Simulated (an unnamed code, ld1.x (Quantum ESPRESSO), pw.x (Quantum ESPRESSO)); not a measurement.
## Equation-of-state test of one TM potential (C)

| Quantity | Value |
| --- | --- |
| Element | carbon (C) |
| Generator | ld1.x (Quantum ESPRESSO) 7.5 |
| Type | norm-conserving Troullier–Martins (Kleinman–Bylander form) |
| Functional | PBE |
| Relativity | scalar-relativistic |
| Frozen core | [He] |
| Valence charge | 4 |
| Reference configuration | 2s2 2p2 |
| Partial waves | 2s (bound): rc 1.05 bohr; 2p (bound): rc 2.60 bohr; 3d channel at 0.35 Ry: rc 2.30 bohr |
| Local potential | all-electron potential smoothed inside 1.20 bohr (lloc = -1) |
| Core correction | Bessel-smoothed model core inside 0.75 bohr |

Atomic tests: cutoffs needed: 35 Ry and 90 Ry (the cutoffs (Ry, on a coarse ladder) from which the occupation-weighted sum of valence levels, in a spherical-Bessel basis at the reference potential, stays within 10 and 1 mRy of its value at 400 Ry); ghost test: no extra level below or beside the all-electron valence levels (s, p, d, f tested) (spherical-Bessel basis up to 400 Ry, 20 bohr box); configuration tests: 1 of 7 tests not solved or not reliable.

Crystal test: fcc C in pw.x 7.5, no spin, 18³ k-points, Fermi–Dirac smearing 0.01 Ry, cutoffs 110/440 Ry. The reference is all-electron LAPW (unnamed code) with the same functional, mesh and smearing; V0 and B0 come from Birch–Murnaghan fits to the pressures at five volumes. Errors are pseudo minus all-electron; Δ is the rms difference of the E(V) curves that follow from these fits, minima aligned, over ±6 % about the mean V0. Mesh and smearing are coarse, so the numbers serve the comparison and aren't converged zero-temperature values; the lattice is a test structure that the element need not adopt.

```csv
V (Å³/atom),P all-electron (GPa),P pseudo (GPa)
7.083,5.44,7.82
7.270,1.19,3.61
7.456,-2.58,-0.15
7.642,-5.94,-3.51
7.829,-8.92,-6.51
```

All-electron: a0 = 3.083 Å (V0 = 7.33 Å³/atom), B0 = 151.8 GPa.

Pseudopotential: mean pressure error (GPa): +2.41; a0 (Å): 3.100; a0 error (%): +0.55; B0 error (%): -6.1; Δ (meV/atom): 3.9. The largest radius (2.60 bohr) exceeds half the bond length (2.07 bohr), so the spheres overlap, which is one possible source of error among others. This is a poor potential for the solid. Atomic configuration tests: 1 of 7 tests not solved or not reliable.

At the middle volume, how do free energy and pressure move when the wave cutoff is lowered (ecutrho kept at four times it)?

| cutoff (Ry) | shift of F (meV/atom) | shift of P (GPa) |
| --- | --- | --- |
| 50 | +42.7 | +0.21 |
| 66 | +36.4 | -0.76 |
| 88 | +10.9 | -0.83 |

Input at the middle volume:

```
&control
  calculation='scf', prefix='x', pseudo_dir='./', outdir='./tmp', tstress=.true., disk_io='none'
/
&system
  ibrav=0, nat=1, ntyp=1, ecutwfc=110, ecutrho=440, nbnd=9,
  occupations='smearing', smearing='fd', degauss=0.01
/
&electrons
  conv_thr=1e-09, mixing_beta=0.4, electron_maxstep=70
/
ATOMIC_SPECIES
C 1.0 C.UPF
CELL_PARAMETERS angstrom
  0.00000000 1.55057211 1.55057211
  1.55057211 0.00000000 1.55057211
  1.55057211 1.55057211 0.00000000
ATOMIC_POSITIONS crystal
C 0.0000 0.0000 0.0000
K_POINTS automatic
18 18 18 0 0 0
```

```bash
pw.x < C.scf.in > C.scf.out
```

Lines of the output:

```
Message from routine setup:
     using ibrav=0 with symmetry is DISCOURAGED, use correct ibrav instead
     lattice parameter (alat)  =       4.1439  a.u.
     unit-cell volume          =      50.3156 (a.u.)^3
     number of electrons       =         4.00
     number of Kohn-Sham states=            9
     kinetic-energy cutoff     =     110.0000  Ry
     charge density cutoff     =     440.0000  Ry
     scf convergence threshold =      1.0E-09
     Exchange-correlation= PBE
     number of k points=   195  Fermi-Dirac smearing, width (Ry)=  0.0100
     iteration #  1     ecut=   110.00 Ry     beta= 0.40
     total energy              =     -11.65228819 Ry
     estimated scf accuracy    <       0.00051445 Ry
     iteration #  2     ecut=   110.00 Ry     beta= 0.40
     total energy              =     -11.65230612 Ry
     estimated scf accuracy    <       0.00016940 Ry
     iteration #  3     ecut=   110.00 Ry     beta= 0.40
     total energy              =     -11.65231509 Ry
     estimated scf accuracy    <       0.00000235 Ry
     iteration #  4     ecut=   110.00 Ry     beta= 0.40
     total energy              =     -11.65231522 Ry
     estimated scf accuracy    <          6.8E-09 Ry
     iteration #  5     ecut=   110.00 Ry     beta= 0.40
     the Fermi energy is    10.2851 ev
!    total energy              =     -11.65231522 Ry
     estimated scf accuracy    <          3.3E-10 Ry
     smearing contrib. (-TS)   =      -0.00172387 Ry
     The total energy is F=E-TS. E is the sum of the following terms:
     one-electron contribution =       4.45821274 Ry
     hartree contribution      =       0.34301109 Ry
     xc contribution           =      -3.93408958 Ry
     ewald contribution        =     -12.51772560 Ry
     convergence has been achieved in   5 iterations
          total   stress  (Ry/bohr**3)                   (kbar)     P=       -1.52
     Message from routine punch:
     Nothing written, as per user request (disk_io='none')
```

The run at the middle volume (195 k-points, 5 iterations) took about 16 s on one core of a shared host (Neoverse-V1, 32 threads, 247 GiB, load 20).
